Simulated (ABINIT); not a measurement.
The system is NiO.

```
CELL_PARAMETERS angstrom
2.50462 0.00000 0.00000
0.00000 2.50462 0.00000
0.00000 0.00000 2.50462
ATOMIC_POSITIONS crystal
Ni 0.00000 0.00000 0.00000
O 0.50000 0.50000 0.50000
```

Measurements of this composition are mostly on another form, of space group No. 225.

Base run:

| Item | Value |
| --- | --- |
| Program | ABINIT 10.8.3 (patched build) |
| Functional | PW91 |
| Potentials or basis | JTH PAW PBE v2.0 |
| Cutoff | 1333 eV |
| k mesh | 11 × 11 × 11 |
| Occupations | fermi-dirac, width 0.05 eV |
| Spin | collinear spin, ferromagnetic start |
| Starting moments | [2.0, 0.0] μB |

Its results: band gap on the k mesh none (metal or under the smearing width); pressure 24.6 GPa; net moment 0.67 μB per cell; site moments Ni +0.53; O +0.13 μB.

Question: The run is repeated on the same cell with these changes: functional from PW91 to revPBE. What comes out?

Answer: Band gap on the k mesh none (metal or under the smearing width); pressure 29.8 GPa; net moment 0.50 μB per cell; site moments Ni +0.40; O +0.10 μB.

revPBE binds less tightly than PW91, so the same cell stands under more pressure.

Caveats: the PAW data sets were made with another functional, which shifts forces and pressure a little; a cell with one magnetic atom can't hold antiferromagnetic order, which such compounds often take; semilocal functionals often make such compounds metallic where correlation or magnetic order opens a gap, which also shifts bond lengths; the pressure on the cell as given is tens of GPa (some runs).

Wall-clock times with 2 atoms in the input: revPBE single point, 2.5 min; PW91 single point, 2.6 min. They ran on one thread of Arm Neoverse V2. Launch command: `abinit run.abi > log 2>&1`. The times give a sense of scale, and aren't a controlled comparison. The hosts were shared with other jobs, which can slow a run.
